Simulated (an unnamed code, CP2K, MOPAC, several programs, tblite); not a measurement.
**In4AsN3 (ordering on zincblende) from semi-empirical methods to plane-wave DFT**

An ordered 8-atom cell of In4AsN3 on the zincblende lattice (I-42m), relaxed with r2SCAN in the unnamed code, was computed with several methods. It is tetragonal, I-42m (No. 121); a = 5.310 Å, c = 10.324 Å in the conventional setting, 18.20 Å³ an atom. N has 4 In at 2.22 Å; In has 3 N at 2.18–2.22 Å and 1 As at 2.54 Å; N has 4 In at 2.18 Å; As has 4 In at 2.54 Å. No spin polarisation and no zero-point or thermal motion; the cell was built from a prototype and may be hypothetical.

```cif
data_structure
_symmetry_space_group_name_H-M 'I-42m'
_symmetry_Int_Tables_number 121
_cell_length_a 5.3103
_cell_length_b 5.3103
_cell_length_c 10.3242
_cell_angle_alpha 90.000
_cell_angle_beta 90.000
_cell_angle_gamma 90.000
_cell_volume 291.14
loop_
_atom_site_label
_atom_site_type_symbol
_atom_site_symmetry_multiplicity
_atom_site_Wyckoff_symbol
_atom_site_fract_x
_atom_site_fract_y
_atom_site_fract_z
_atom_site_occupancy
N1 N 4 d 0.50000 0.00000 0.25000 1
In1 In 8 i 0.28042 0.71958 0.13752 1
N2 N 2 b 0.50000 0.50000 0.00000 1
As1 As 2 a 0.00000 0.00000 0.00000 1
```

Gaps and times are for a single point on this cell; volume and bulk modulus come from each method's own relaxation or energy curve at fixed shape, which is too stiff where a cell has free coordinates or axes. Times are rough, from shared hosts (Arm Neoverse V1), and each method has its own mesh and cell size. A double dagger marks a value from a curve with shape and coordinates held. PM6 (MOPAC), PM7 (MOPAC), GFN2-xTB (tblite) treat a cluster of cells at its zone centre, which samples few k points: where these miss a band edge, the gap comes out too large for that reason alone. Gaps from k meshes are read at a limited set of points (mesh, symmetry points, PBE's band edges), so each method's own least gap may be somewhat smaller. xTB and the PM methods were fitted mostly to molecules, and can miss a solid's gap by electronvolts. Minimal bases can be far off for gaps. d marks a direct gap, i an indirect one (no mark: not told apart), a dash a value that wasn't computed or didn't pass its checks.

```tsv
method	kind	gap (eV)	own volume (Å³/atom)	bulk modulus (GPa)	atoms computed	processor time
PM7 (MOPAC)	semi-empirical	6.31	17.29‡	194‡	64	–
PM6 (MOPAC)	semi-empirical	7.11	–	–	64	–
GFN2-xTB (tblite)	tight binding	0.08	17.84‡	81‡	64	–
light PBE (260 eV, its own mesh)	light plane-wave	0	–	–	8	9.1 s
PBE/SZV (CP2K)	small basis	0.03 i	19.66‡	89‡	8	–
PBE	semilocal	0.01	18.79	95‡	8	57 s
r2SCAN	semilocal	0.01	18.20	110‡	8	120 s
PBE/DZVP (CP2K)	small basis	0.01	19.06‡	94‡	8	–
```

Volumes against r2SCAN's: PBE +3.3 %.

Runs without a result: GFN1-xTB (tblite) (single point).

With PBE and r2SCAN the bands overlap or touch, or nearly. Semilocal functionals can close a real gap, so this doesn't show a metal; small gaps of other methods may in turn close between the points read or with spin-orbit coupling, and the solid may be a semimetal.

Spin-orbit coupling is left out, which matters wherever the heavy atoms make up the band edges.
